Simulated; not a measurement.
input.yaml

```yaml
crystal:
  lattice:
    - [2.2221023936, 0.0, 0.0]
    - [0.0, 2.2221023936, 0.0]
    - [0.0, 0.0, 2.2221023936]
  atoms:
    - { symbol: Mn, position: [0.0, 0.0, 0.0], spin: 0.516 }
hamiltonian:
  xc: blyp
  pseudopotentials:
    kind: paw
    paw:
      Mn: "pseudopotentials/Mn.paw"
basis:
  ecutwfc: 420
  fft_grid_basis: typed
kpoints:
  mp_grid: { grid: [15, 15, 15], shift: [0, 0, 0] }
magnetization:
  spin_polarized: true
scf:
  occupations: { method: fermi_dirac, width: 0.05 }
  lower_state_search: "off"
output:
  stress: true
```

and its output:

```
Engine: dft, aarch64-unknown-linux-gnu
Pseudopotentials: kind: paw
Pseudopotential: Mn, paw, valence charge 15, recommended cutoff 420 eV (normal) 
Functional definition: BLYP
  parameter beta = 0.0042
  parameter a = 0.04918
  parameter b = 0.132
  parameter c = 0.2533
  parameter d = 0.349
  exchange = b88_x(beta = beta)
  correlation = lyp_c(a = a, b = b, c = c, d = d)
Crystal: 1 atoms, lattice volume = 10.972 Å³
Basis set: ecut = 420 eV, 203 PW (Γ), exchange–correlation on 30×30×30 points (8 copies of the dense FFT grid, shifted against one another)
Bands: 12, of which v1, the nominal top of the filled ones, is band 8 counted from 1 (7 counted from 0)
Symmetry: 48 space group operations
Space group: Pm-3m (ITA 221), of the structure as read, at distance tolerance 2.2e-5 Å
Magnetic group: BNS 221.92 (UNI 1594), of the structure as read, at distance tolerance 2.2e-5 Å
k-points: 120 of 3375
Non-local potential: Mn, projectors of the file, l = 0: 3, l = 1: 2, l = 2: 3, l = 3: 1
PAW form: soft (Blöchl's): semilocal exchange-correlation on the pseudo side does not see the compensation charge
PAW frozen core: Mn, regenerated for the run's functional, and the local potential with it (the file was generated under x = pbe(κ = 0.804, μ = 0.2195149727645171), c = pbe(β = 0.06672455060314922))
PAW one-centre angular grid: Mn, 590 points (default); XC on 64 Gauss nodes
Initial density: superposition of atomic densities (chi_scale 0.1, normalization cell)
Starting moments: Σ|m| = 0.516 μB on 1 of 1 site
Initial wavefunctions: pseudopotential atomic-orbital guess
Functional: x = b88, c = lyp
iter 1 solved again at ethr=9.09e-4 eV; its pass at ethr=3.10e-3 eV (dr2=1.36e-1 eV) is discarded
SCF iter   1: F=—  HF=-3905.226391 eV  |F-HF|=—  |Δ(HF+E_count)|=         —  Δρ=3.69e-2 (↑3.69e-2 ↓3.06e-2)  dr2=1.37e-1  dr2_m=2.13e-2  M=0.362 μB ∫|m|=0.364 μB  β_m=0.30  ethr=9.09e-4  ⟨swp⟩=1.0  Hψ=18340  notcnv=0
SCF iter   2: F=—  HF=-3905.191190 eV  |F-HF|=—  |Δ(HF+E_count)|=   3.52e-2  Δρ=2.27e-2 (↑2.23e-2 ↓2.27e-2)  dr2=4.85e-2  dr2_m=1.25e-2  M=0.351 μB ∫|m|=0.355 μB  β_m=0.30  ethr=9.09e-4  ⟨swp⟩=2.2  Hψ=4016  notcnv=0
SCF iter   3: F=—  HF=-3905.181882 eV  |F-HF|=—  |Δ(HF+E_count)|=   9.31e-3  Δρ=1.38e-2 (↑1.10e-2 ↓1.38e-2)  dr2=1.09e-2  dr2_m=7.72e-3  M=0.342 μB ∫|m|=0.347 μB  β_m=0.30  ethr=3.24e-4  ⟨swp⟩=2.0  Hψ=3910  notcnv=0
SCF iter   4: F=—  HF=-3905.185288 eV  |F-HF|=—  |Δ(HF+E_count)|=   3.41e-3  Δρ=7.61e-3 (↑6.75e-3 ↓7.61e-3)  dr2=1.46e-4  dr2_m=5.06e-3  M=0.333 μB ∫|m|=0.339 μB  β_m=0.30  ethr=7.25e-5  ⟨swp⟩=2.0  Hψ=5745  notcnv=0
SCF iter   5: F=—  HF=-3905.186419 eV  |F-HF|=—  |Δ(HF+E_count)|=   1.13e-3  Δρ=6.18e-3 (↑5.65e-3 ↓6.18e-3)  dr2=6.02e-5  dr2_m=3.46e-3  M=0.326 μB ∫|m|=0.332 μB  β_m=0.30  ethr=9.73e-7  ⟨swp⟩=2.3  Hψ=4341  notcnv=0
SCF iter   6: F=—  HF=-3905.187089 eV  |F-HF|=—  |Δ(HF+E_count)|=   6.69e-4  Δρ=4.96e-3 (↑4.88e-3 ↓4.96e-3)  dr2=1.63e-6  dr2_m=2.44e-3  M=0.318 μB ∫|m|=0.325 μB  β_m=0.30  ethr=4.01e-7  ⟨swp⟩=2.0  Hψ=4208  notcnv=0
SCF iter   7: F=—  HF=-3905.187462 eV  |F-HF|=—  |Δ(HF+E_count)|=   3.73e-4  Δρ=4.19e-3 (↑4.16e-3 ↓4.19e-3)  dr2=5.98e-7  dr2_m=1.76e-3  M=0.312 μB ∫|m|=0.319 μB  β_m=0.30  ethr=1.09e-8  ⟨swp⟩=2.0  Hψ=4708  notcnv=0
SCF iter   8: F=—  HF=-3905.187698 eV  |F-HF|=—  |Δ(HF+E_count)|=   2.37e-4  Δρ=3.60e-3 (↑3.60e-3 ↓3.60e-3)  dr2=3.86e-8  dr2_m=1.30e-3  M=0.307 μB ∫|m|=0.313 μB  β_m=0.30  ethr=3.99e-9  ⟨swp⟩=2.0  Hψ=4755  notcnv=0
Mixer restart at iter 8: flushing history
spin-set hold released at iteration 8 (site moments contracting): the magnetisation degrees of freedom join the quasi-Newton model from the next iteration; the mixer history was flushed
SCF iter   9: F=—  HF=-3905.187855 eV  |F-HF|=—  |Δ(HF+E_count)|=   1.56e-4  Δρ=3.14e-3 (↑3.14e-3 ↓3.14e-3)  dr2=3.92e-8  dr2_m=9.92e-4  M=0.301 μB ∫|m|=0.308 μB  β_m=0.33  ethr=2.57e-10  ⟨swp⟩=3.4  Hψ=5993  notcnv=0
SCF iter  10: F=—  HF=-3905.188180 eV  |F-HF|=—  |Δ(HF+E_count)|=   3.25e-4  Δρ=1.92e-3 (↑1.88e-3 ↓1.92e-3)  dr2=2.20e-7  dr2_m=3.64e-4  M=0.282 μB ∫|m|=0.289 μB  β_m=0.44  ethr=2.57e-10  ⟨swp⟩=3.0  Hψ=6608  notcnv=0
SCF iter  11: F=—  HF=-3905.188343 eV  |F-HF|=—  |Δ(HF+E_count)|=   1.63e-4  Δρ=1.13e-3 (↑1.13e-3 ↓7.62e-4)  dr2=1.82e-5  dr2_m=8.73e-5  M=0.260 μB ∫|m|=0.267 μB  β_m=0.87  ethr=2.57e-10  ⟨swp⟩=3.2  Hψ=6512  notcnv=0
SCF iter  12: F=—  HF=-3905.188472 eV  |F-HF|=—  |Δ(HF+E_count)|=   1.29e-4  Δρ=1.14e-3 (↑3.47e-4 ↓1.14e-3)  dr2=9.49e-5  dr2_m=3.74e-5  M=0.242 μB ∫|m|=0.249 μB  β_m=0.44  ethr=2.57e-10  ⟨swp⟩=3.4  Hψ=7059  notcnv=0
SCF iter  13: F=—  HF=-3905.188527 eV  |F-HF|=—  |Δ(HF+E_count)|=   5.54e-5  Δρ=3.16e-4 (↑3.16e-4 ↓2.78e-4)  dr2=2.25e-7  dr2_m=8.81e-6  M=0.219 μB ∫|m|=0.225 μB  β_m=0.76  ethr=2.57e-10  ⟨swp⟩=3.4  Hψ=6958  notcnv=0
SCF iter  14: F=—  HF=-3905.188568 eV  |F-HF|=—  |Δ(HF+E_count)|=   4.05e-5  Δρ=1.20e-4 (↑9.77e-5 ↓1.20e-4)  dr2=1.38e-7  dr2_m=1.15e-6  M=0.200 μB ∫|m|=0.205 μB  β_m=0.88  ethr=2.57e-10  ⟨swp⟩=5.2  Hψ=10452  notcnv=0
iter 15 did not close the SCF: its close was put off for a magnetic moment that had not settled (scf_convergence_deferred on its scf_iter line)
SCF iter  15: F=-3905.188573 eV  HF=-3905.188573 eV  |F-HF|=1.33e-8  |Δ(HF+E_count)|=   4.77e-6  Δρ=2.17e-5 (↑2.17e-5 ↓2.13e-5)  dr2=8.68e-11  dr2_m=4.62e-8  M=0.190 μB ∫|m|=0.194 μB  β_m=0.94  ethr=2.57e-10  ⟨swp⟩=4.8  Hψ=9745  notcnv=0
iter 16 did not close the SCF: its close was put off for a magnetic moment that had not settled (scf_convergence_deferred on its scf_iter line)
SCF iter  16: F=-3905.188573 eV  HF=-3905.188573 eV  |F-HF|=1.02e-9  |Δ(HF+E_count)|=   8.44e-8  Δρ=6.44e-6 (↑5.98e-6 ↓6.44e-6)  dr2=2.69e-11  dr2_m=3.87e-9  M=0.189 μB ∫|m|=0.193 μB  β_m=0.97  ethr=1.00e-12  ⟨swp⟩=1.1  Hψ=10471  notcnv=0
SCF iter  17: F=-3905.188573 eV  HF=-3905.188573 eV  |F-HF|=7.28e-12  |Δ(HF+E_count)|=   9.14e-9  Δρ=6.93e-7 (↑6.93e-7 ↓5.64e-7)  dr2=1.38e-12  dr2_m=3.96e-11  M=0.188 μB ∫|m|=0.192 μB  ethr=1.00e-12  ⟨swp⟩=1.1  Hψ=9362  notcnv=0
SCF 1 converged in 17 iterations: F = -3905.188573 eV  dr2 = 1.38e-12
SCF converged after 17 iterations
Magnetization: 0.1883 μB (7.5942 up, 7.4058 down)
Absolute magnetization: 0.1925 μB (∫|ρ↑−ρ↓|, with the PAW one-centre terms)
Spin contamination: 0.0012 ħ² per cell (⟨S²⟩ above its minimum at these occupations)
Per-site moments (μB) at R_I (Å): [(0.1801380469603092, 0.9166172373600001)]
Free energy (F): -3905.188573 eV
Harris-Foulkes:  -3905.188573 eV  (|F-HF|=7.28e-12)
Internal energy: -3905.174307 eV  (E = F + TS)
E sigma→0 (E₀):  -3905.181440 eV
Entropy (-TS):   -0.014266 eV (-14.266 meV/atom)
Fermi energy:    20.689044 eV
--- Per-component energies (eV) ---
  E_band       = -154.439023
  E_kinetic    = 312.913609
  E_local      = -1668.956762  (includes V_loc(G=0)·N_el)
  E_nonlocal   = 240.015589
  E_hartree    = 702.691977
  E_xc         = -114.095428
  E_vxc        = -145.860140  (∫ρ·V_xc dr)
  E_paw        = -1309.305188  (= ΣΔE_a)
  E_vpaw       = -297.935326  (= ΣTr[D̂ρ^β])
  E_aug_tail   = -0.000010  (compensation charges beyond the density's cutoff)
  E_ewald      = -2068.450477
  E_core_change = 0.012382  (= ΣΔE_core)
  E_smearing   = -0.014266  (= −TS)
  E_closure    = -0.000000  (closes the sum)
  Σ components = -3905.188573   (vs F -3905.188573, Δ=0.00e0)
--- Stress (GPa, compression-positive) ---
       29.816044      -0.000000       0.000000
       -0.000000      29.816044       0.000000
        0.000000       0.000000      29.816044
  P = ⅓ Tr σ = 29.8160 GPa (298.160 kbar)
```

The BLYP equation of state behind this took 1.8 s (wall time) on 2 threads (processor not recorded). The program was a development build.
